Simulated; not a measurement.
# Zn3CdSe4 (I-42m) at 2 levels of theory

One geometry, relaxed with PBE; plane waves with PAW potentials, scalar-relativistic. No spin polarisation. Gaps are the least over mesh and band path; pressure is positive in compression.

```cif
data_structure
_symmetry_space_group_name_H-M 'I-42m'
_symmetry_Int_Tables_number 121
_cell_length_a 5.8496
_cell_length_b 5.8496
_cell_length_c 11.6682
_cell_angle_alpha 90.000
_cell_angle_beta 90.000
_cell_angle_gamma 90.000
_cell_volume 399.27
loop_
_atom_site_label
_atom_site_type_symbol
_atom_site_symmetry_multiplicity
_atom_site_Wyckoff_symbol
_atom_site_fract_x
_atom_site_fract_y
_atom_site_fract_z
_atom_site_occupancy
Zn1 Zn 4 d 0.50000 0.00000 0.25000 1
Zn2 Zn 2 b 0.50000 0.50000 0.00000 1
Cd1 Cd 2 a 0.00000 0.00000 0.00000 1
Se1 Se 8 i 0.76321 0.76321 0.36937 1
```

| level | cutoff (eV) | k mesh | gap (eV) | pressure (GPa) |
| --- | --- | --- | --- | --- |
| PBE | 420 | 8×8×8 | 0.93 | 0.0 |

Q: What comes out on the same cell with LDA?

A:
| level | cutoff (eV) | k mesh | gap (eV) | pressure (GPa) |
| --- | --- | --- | --- | --- |
| LDA | 420 | 8×8×8 | 0.67 | -4.9 |

The structure comes from a generated guess; another structure or a mixture of phases may lie lower.

Wall-clock times with 8 atoms in the input, where recorded: PBE cell relaxation, 4.9 min; LDA single point, 11 min; PBE single point, 11 min. They ran on one thread of Arm Neoverse V2. The times give a sense of scale, and aren't a controlled comparison. The hosts were shared, and the program was a development build.
